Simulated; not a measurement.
CuYO₂, ordered on the rocksalt lattice (R-3m) with 4 atoms a cell, relaxed with r2SCAN in a plane-wave code. Space group R-3m (No. 166), trigonal; conventional cell a = 3.434 Å, c = 14.328 Å, 12.19 Å³ an atom. Cu is surrounded by 6 O at 2.34 Å; Y is surrounded by 6 O at 2.29 Å; O is surrounded by 3 Y at 2.29 Å and 3 Cu at 2.34 Å.

The axes x, y and z are those of this cell:
```xyz
4
Lattice="1.7169 0.9913 4.7761 -1.7169 0.9913 4.7761 0.0000 -1.9825 4.7761" Properties=species:S:1:pos:R:3 pbc="T T T"
Cu    1.7169    0.9913    4.7761
Y     0.0000    0.0000    7.1641
O     0.0000    0.0000    3.5287
O     0.0000    0.0000   10.7996
```

Unstrained: PBE gives an indirect gap of 0.809 eV, from T to Γ; the least direct gap is 1.276 eV at Γ. r2SCAN gives an indirect gap of 1.243 eV, from T to Γ; the least direct gap is 1.686 eV at Γ. With HSE06 the valence top lies at T and the conduction bottom at Γ, 2.752 eV higher; the smallest vertical gap, at Γ, is 3.359 eV. Meshes: PBE 8×8×8, r2SCAN 8×8×8, HSE06 6×6×6. Strains are changes of length per length, and xy shears are angles. After each strain the atoms were relaxed again with r2SCAN within the symmetry that the strain leaves, so tilts or polar shifts that break it weren't tested; points keep the names that they have in the unstrained zone. These are computed values for a spin-unpolarised cell that may be hypothetical; none is a measurement.

Q: Estimate what uniaxial +2.0 % along z, other directions held does to the gap.

A: PBE: the gap goes from 0.809 to 0.730 eV (-0.079 eV). r2SCAN: the gap goes from 1.243 to 1.157 eV (-0.086 eV). HSE06: the gap goes from 2.752 to 2.684 eV (-0.068 eV). The r2SCAN energy rises by 1.9 meV an atom.

Q: Apply epitaxial +2.0 % in the xy plane, free normal strain -2.46 %. How far does the gap move, against the unstrained cell?

A: PBE: the gap goes from 0.809 to 0.758 eV (-0.051 eV). r2SCAN: the gap goes from 1.243 to 1.187 eV (-0.056 eV). HSE06: the gap goes from 2.752 to 2.667 eV (-0.085 eV). The r2SCAN energy rises by 8.7 meV an atom.

Q: Apply xy shear, engineering strain (angle) -3.0 %. How far does the gap move, against the unstrained cell?

A: PBE: the gap goes from 0.809 to 0.761 eV (-0.048 eV). r2SCAN: the gap goes from 1.243 to 1.191 eV (-0.052 eV). HSE06: the gap goes from 2.752 to 2.696 eV (-0.056 eV). The r2SCAN energy rises by 1.6 meV an atom.

Q: Estimate what isotropic -2.5 % on every length does to the gap.

A: PBE: the gap goes from 0.809 to 1.127 eV (+0.318 eV). r2SCAN: the gap goes from 1.243 to 1.590 eV (+0.347 eV). HSE06: the gap goes from 2.752 to 3.094 eV (+0.342 eV). The r2SCAN energy rises by 32.1 meV an atom.

Wall time of the runs with 4 atoms in the input: PBE single point (5 runs), 4.6 to 15 s each; r2SCAN single point (5 runs), 12 to 42 s each; HSE06 single point (5 runs), 4.9 to 7.7 min each. They ran on 2 threads of Intel Xeon at 2.5 GHz (Skylake/Cascade Lake). Launch command: `dft run input.yaml --threads 2 --pin off --max-ram 2211MiB --backend cpu --events-out ev --progress --plain --runs-dir out`. This isn't a like-for-like benchmark. The hosts were shared, so the times are rough. The program was a development build.
